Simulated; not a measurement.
input.yaml

```yaml
crystal:
  lattice:
    - [2.3354746722, -3.9090875424, 0.0]
    - [2.3354746722, 3.9090875424, 0.0]
    - [0.0, 0.0, 4.5855970268]
  atoms:
    - { symbol: Ga, position: [0.8439416661, 0.1560583339, 0.0826813058] }
    - { symbol: Ga, position: [0.6560583339, 0.3439416661, 0.5826813058] }
    - { symbol: Ga, position: [0.1560583339, 0.8439416661, 0.9173186942] }
    - { symbol: Ga, position: [0.3439416661, 0.6560583339, 0.4173186942] }
hamiltonian:
  xc: revpbe
  pseudopotentials:
    kind: paw_fr
    paw:
      Ga: "pseudopotentials/Ga.paw"
basis:
  ecutwfc: 420
  fft_grid_basis: typed
kpoints:
  mp_grid: { grid: [8, 8, 7], shift: [0, 0, 0] }
magnetization:
  noncollinear: true
  spin_orbit: true
scf:
  occupations: { method: fermi_dirac, width: 0.1 }
```

Terminal output

```
Engine: dft, x86_64-unknown-linux-gnu
Pseudopotentials: kind: paw_fr
Pseudopotential: Ga, paw_fr, valence charge 13, recommended cutoff 420 eV (normal) 
Functional definition: revPBE
  parameter kappa = 1.245
  parameter beta = 0.06672455060314922
  exchange = pbe_x(kappa = kappa, mu = beta*pi^2/3)
  correlation = pbe_c(beta = beta)
non-collinear run that drives no moment, with spin-orbit: no starting moment large enough to seed its density (crystal.atoms[].spin), no starting occupations that ask for one, no magnetisation constraint and no magnetic field, so the semilocal B_xc is pinned to zero
Crystal: 4 atoms, lattice volume = 83.729 Å³
Basis set: ecut = 420 eV, 1645 PW (Γ)
Bands: 64, of which v1, the nominal top of the filled ones, is band 52 counted from 1 (51 counted from 0)
Symmetry: 8 space group operations + 8 with time reversal
Magnetic group: BNS 64.470 (UNI 568), of the structure as read, at distance tolerance 4.4e-5 Å
k-points: 84 of 448
Projection manifold: j_resolved (fully-relativistic pseudo-atomic orbitals)
Non-local potential: Ga, projectors of the file, l = 0: 2, l = 1: 4, l = 2: 6, l = 3: 2
PAW form: soft (Blöchl's): semilocal exchange-correlation on the pseudo side does not see the compensation charge
PAW frozen core: Ga, regenerated for the run's functional, and the local potential with it (the file was generated under x = pbe(κ = 0.804, μ = 0.2195149727645171), c = pbe(β = 0.06672455060314922))
PAW one-centre angular grid: Ga, 590 points (default); XC on 64 Gauss nodes
Initial density: superposition of atomic densities (chi_scale 0.1, normalization cell)
Initial wavefunctions: pseudopotential atomic-orbital guess
Functional: x = revpbe(κ = 1.245, μ = 0.2195149727645171), c = pbe(β = 0.06672455060314922)
SCF iter   1: F=—  HF=-15148.360822 eV  |F-HF|=—  |Δ(HF+E_count)|=         —  Δρ=2.55e-2  dr2=4.06e-1  dr2_m=0.00e0 (ungated)  ethr=3.10e-3  |M|=0.00e0 ∫|m|=0.00e0 μB  |m|>n=0.0e0 m-floor=0.0e0 τ_xc=0.0e0  β_m=0.30  ⟨swp⟩=5.9  Hψ=11416  notcnv=0  defer=28
spin=Noncollinear: Kerker preconditioning applied to the charge; magnetization (m_x, m_y, m_z) channels mix plain (no charge-response kernel on spin).
SCF iter   2: F=—  HF=-15148.324912 eV  |F-HF|=—  |Δ(HF+E_count)|=   3.59e-2  Δρ=2.03e-2  dr2=2.47e-1  dr2_m=0.00e0 (ungated)  ethr=7.80e-4  |M|=0.00e0 ∫|m|=0.00e0 μB  |m|>n=0.0e0 m-floor=0.0e0 τ_xc=0.0e0  β_m=0.65  ⟨swp⟩=1.8  Hψ=3233  notcnv=0  defer=180
SCF iter   3: F=—  HF=-15148.320101 eV  |F-HF|=—  |Δ(HF+E_count)|=   4.81e-3  Δρ=4.95e-3  dr2=2.06e-2  dr2_m=0.00e0 (ungated)  ethr=4.75e-4  |M|=0.00e0 ∫|m|=0.00e0 μB  |m|>n=0.0e0 m-floor=0.0e0 τ_xc=0.0e0  β_m=0.63  ⟨swp⟩=2.0  Hψ=2908  notcnv=0  defer=180
SCF iter   4: F=—  HF=-15148.320366 eV  |F-HF|=—  |Δ(HF+E_count)|=   2.65e-4  Δρ=1.60e-3  dr2=3.27e-3  dr2_m=0.00e0 (ungated)  ethr=3.96e-5  |M|=0.00e0 ∫|m|=0.00e0 μB  |m|>n=0.0e0 m-floor=0.0e0 τ_xc=0.0e0  β_m=0.81  ⟨swp⟩=2.0  Hψ=4346  notcnv=0  defer=180
SCF iter   5: F=—  HF=-15148.320781 eV  |F-HF|=—  |Δ(HF+E_count)|=   4.14e-4  Δρ=6.53e-4  dr2=3.91e-4  dr2_m=0.00e0 (ungated)  ethr=6.30e-6  |M|=0.00e0 ∫|m|=0.00e0 μB  |m|>n=0.0e0 m-floor=0.0e0 τ_xc=0.0e0  β_m=0.83  ⟨swp⟩=2.1  Hψ=4698  notcnv=0  defer=180
SCF iter   6: F=—  HF=-15148.320802 eV  |F-HF|=—  |Δ(HF+E_count)|=   2.15e-5  Δρ=2.78e-4  dr2=1.08e-4  dr2_m=0.00e0 (ungated)  ethr=7.52e-7  |M|=0.00e0 ∫|m|=0.00e0 μB  |m|>n=0.0e0 m-floor=0.0e0 τ_xc=0.0e0  β_m=0.91  ⟨swp⟩=2.0  Hψ=4687  notcnv=0  defer=180
SCF iter   7: F=—  HF=-15148.320865 eV  |F-HF|=—  |Δ(HF+E_count)|=   6.26e-5  Δρ=1.02e-4  dr2=6.36e-6  dr2_m=0.00e0 (ungated)  ethr=2.07e-7  |M|=0.00e0 ∫|m|=0.00e0 μB  |m|>n=0.0e0 m-floor=0.0e0 τ_xc=0.0e0  β_m=0.96  ⟨swp⟩=2.0  Hψ=4721  notcnv=0  defer=180
SCF iter   8: F=—  HF=-15148.320891 eV  |F-HF|=—  |Δ(HF+E_count)|=   2.59e-5  Δρ=1.53e-5  dr2=1.70e-7  dr2_m=0.00e0 (ungated)  ethr=1.22e-8  |M|=0.00e0 ∫|m|=0.00e0 μB  |m|>n=0.0e0 m-floor=0.0e0 τ_xc=0.0e0  β_m=0.98  ⟨swp⟩=2.0  Hψ=4798  notcnv=0  defer=182
SCF iter   9: F=-15148.320891 eV  HF=-15148.320891 eV  |F-HF|=5.70e-9  |Δ(HF+E_count)|=   2.79e-7  Δρ=2.87e-6  dr2=6.90e-9  dr2_m=0.00e0 (ungated)  ethr=1.92e-10  |M|=0.00e0 ∫|m|=0.00e0 μB  |m|>n=0.0e0 m-floor=0.0e0 τ_xc=0.0e0  ⟨swp⟩=2.8  Hψ=5426  notcnv=0
SCF 1 converged in 9 iterations: F = -15148.320891 eV  dr2 = 6.90e-9
SCF converged after 9 iterations
Magnetization: |M| = 0.0000 μB,  M = (+0.0000, +0.0000, +0.0000) μB
Absolute magnetization: 0.0000 μB (∫|m|)
  site 0: m = (+0.0000, +0.0000, +0.0000) μB, |m| = 0.0000 μB  (R = 1.05 Å)
  site 1: m = (+0.0000, +0.0000, +0.0000) μB, |m| = 0.0000 μB  (R = 1.05 Å)
  site 2: m = (+0.0000, +0.0000, +0.0000) μB, |m| = 0.0000 μB  (R = 1.05 Å)
  site 3: m = (+0.0000, +0.0000, +0.0000) μB, |m| = 0.0000 μB  (R = 1.05 Å)
Free energy (F): -15148.320891 eV
Harris-Foulkes:  -15148.320891 eV  (|F-HF|=5.70e-9)
Internal energy: -15148.287003 eV  (E = F + TS)
E sigma→0 (E₀):  -15148.303947 eV
Entropy (-TS):   -0.033889 eV (-8.472 meV/atom)
Fermi energy:    8.324454 eV
--- Per-component energies (eV) ---
  E_band       = -212.857336
  E_kinetic    = 458.097584
  E_local      = -7772.456075  (includes V_loc(G=0)·N_el)
  E_nonlocal   = 1690.712782
  E_hartree    = 3633.659788
  E_xc         = -276.044536
  E_vxc        = -230.214649  (∫ρ·V_xc dr)
  E_paw        = -7962.586314  (= ΣΔE_a)
  E_vpaw       = -1626.312783  (= ΣTr[D̂ρ^β])
  E_aug_tail   = -0.000444  (compensation charges beyond the density's cutoff)
  E_ewald      = -4919.312898
  E_core_change = -0.356891  (= ΣΔE_core)
  E_smearing   = -0.033889  (= −TS)
  E_closure    = -0.000000  (closes the sum)
  Σ components = -15148.320891   (vs F -15148.320891, Δ=0.00e0)
```

Timing: the run behind this (4 atoms in its input) needed 14 s of wall time on 4 threads (processor not recorded). The program was a development build.
